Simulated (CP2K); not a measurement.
Crystal: GaF.

```xyz
2
Lattice="2.8877 0.0000 0.0000 0.0000 2.8877 0.0000 0.0000 0.0000 3.9161" Properties=species:S:1:pos:R:3 pbc="T T T"
Ga    0.0000    0.0000    0.0000
F     1.4438    1.4438    1.9581
```

The cell was built by a generator and needn't be a form met in nature.

Base run:

- Program: CP2K 2026.2
- Functional: PBEsol
- Potentials or basis: POTENTIAL_UZH Ga GTH-PBE-q13, F GTH-PBE-q7; TZVP-MOLOPT-PBE-GTH basis
- Density cutoff: 14966 eV
- k mesh: 9 × 9 × 7
- Occupations: fermi-dirac, width 0.05 eV
- Spin: no spin polarisation

Its results: band gap on the k mesh 0.32 eV, indirect (least direct gap 1.53 eV); pressure -6.9 GPa.

Task: The run is repeated on the same cell with these changes: functional from PBEsol to revPBE. What comes out?

Result: Band gap on the k mesh 0.31 eV, indirect (least direct gap 1.56 eV); pressure -1.7 GPa.

revPBE binds less tightly than PBEsol, so the same cell stands under more pressure.

Caveats: the potentials were made for another functional, which shifts forces and pressure; an odd mesh through Γ misses points on the zone boundary, where band edges often lie; the basis of atomic orbitals isn't converged, which shifts pressures, moduli and gaps.

Not every run made on this cell is shown here.

Wall time of the runs with 2 atoms in the input: PBEsol single point, 61 s; revPBE single point, 63 s. They ran on one thread of Arm Neoverse V2. Launch command: `OMP_NUM_THREADS=1 cp2k.psmp -i gaf_scf.inp -o gaf_scf.out`. The times give a sense of scale, and aren't a controlled comparison. The hosts were shared with other jobs, which can slow a run.
